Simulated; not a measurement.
LaS, relaxed from a wurtzite start to space group P6_3/mmc (read at 0.02 Å)

Computed with an electronic-structure code (plane waves, PAW, 420 eV cutoff): PBE, scalar-relativistic, no spin polarisation, 10×10×6 k-mesh, Gaussian smearing of 0.05 eV. The datasets are the program's generated set soft_2.

```yaml
crystal:
  lattice:
    - [4.94638, 0.00000, 0.00000]
    - [-2.47319, 4.28369, 0.00000]
    - [0.00000, 0.00000, 5.83859]
  atoms:
    - { symbol: La, position: [0.66667, 0.33333, 0.06260] }
    - { symbol: La, position: [0.33333, 0.66667, 0.56260] }
    - { symbol: S, position: [0.66667, 0.33333, 0.56260] }
    - { symbol: S, position: [0.33333, 0.66667, 0.06260] }
```

This is a trial structure; measured cells of the compound in the Crystallography Open Database are in space group Fm-3m (rock salt).

The run above is the reference. The same cell was run again with other input settings; several of them aren't fit for production, so the rows show the settings' effect and aren't properties of the material.

| keys changed | outcome | ΔE (meV/atom) | P (GPa) | gap on the mesh (eV) | cell moment (μB) | largest force component (eV/Å) | SCF iterations | rough core-seconds | new warnings |
| --- | --- | --- | --- | --- | --- | --- | --- | --- | --- |
| none (reference) | converged | 0.0 | 0.0 | metal | – | 0.000 | – | – | – |
| kpoints.mp_grid.grid: [10, 10, 6] → [15, 15, 9]; accuracy: "medium" | converged | 0.3 | 0.0 | metal | – | 0.000 | 7 | 23 | – |
| scf.occupations.width: 0.05 → null; scf.occupations.method: "gaussian" → "tetrahedron_uncorrected" | converged | 14.4 | 0.1 | metal | – | 0.000 | 7 | 11 | band table not solved further |
| hamiltonian.pseudopotentials: {"kind": "nc", "accuracy": "standard"}; kpoints.mp_grid.grid: [10, 10, 6] → [5, 5, 3]; hamiltonian.xc: "pbe" → "rpbe" | converged | – | 2.1 | metal | – | 0.000 | 8 | 1.9 | cutoff below recommended |
| scf.occupations.width: 0.05 → null; scf.occupations.method: "gaussian" → "tetrahedron"; scf.mixing.preconditioner: "local_kerker" | converged | 0.2 | 0.0 | metal | – | 0.000 | 6 | 12 | band table not solved further; tetrahedron derivatives may miss energy slope |
| scf.eigensolver.kind: "davidson"; basis.precision: "f64"; hamiltonian.hubbard: {"sites": [{"species": "La", "l": "f", "u_eff": 1.0}], "double_counting": "fll"} | converged | – | 0.1 | metal | – | 0.000 | 11 | 21 | filled band counts differ across k points |
| scf.n_extra_bands: 8; scf.occupations.method: "gaussian" → "fermi_dirac"; scf.occupations.width: 0.05 → 0.001; scf.lower_state_search: "standard" | converged | 0.1 | 0.0 | metal | – | 0.000 | 7 | 11 | – |
| scf.mixing.preconditioner: "kerker" | converged | 0.0 | 0.0 | metal | – | 0.000 | 7 | 10 | – |

These changes also left energy (to 0.1 meV/atom), pressure, gap, moment and forces as in the reference: scf.convergence.dr2_threshold: 1e-06.

ΔE is the energy with the smearing extrapolated to zero. It is left out where the change alters the Hamiltonian or the spin treatment. The varied runs start from atomic densities (corrected by the program's trained start where that serves), with the default search for lower states unless a row changes it.

Task: What happens with these changes: basis.ecutwfc: 420 → "500 eV"; scf.eigensolver.kind: "davidson"; basis.precision: "f64"?

Result: outcome converged, ΔE (meV/atom) -0.3, P (GPa) 0.0, gap on the mesh (eV) metal, largest force component (eV/Å) 0.000, SCF iterations 8, rough core-seconds 18.

Changing scf.mixing.preconditioner only steers the path to self-consistency, so the energy stays within 0.5 meV/atom.

Other pseudopotential files need their own cutoff; where it is too low, pressure and moments show the cutoff and not the files.

Of the reference: No spin–orbit coupling, a notable omission for heavy elements.

Hardware for the timed runs behind this: 2 threads of Arm Neoverse V1. The hosts were shared, and the program was a development build.
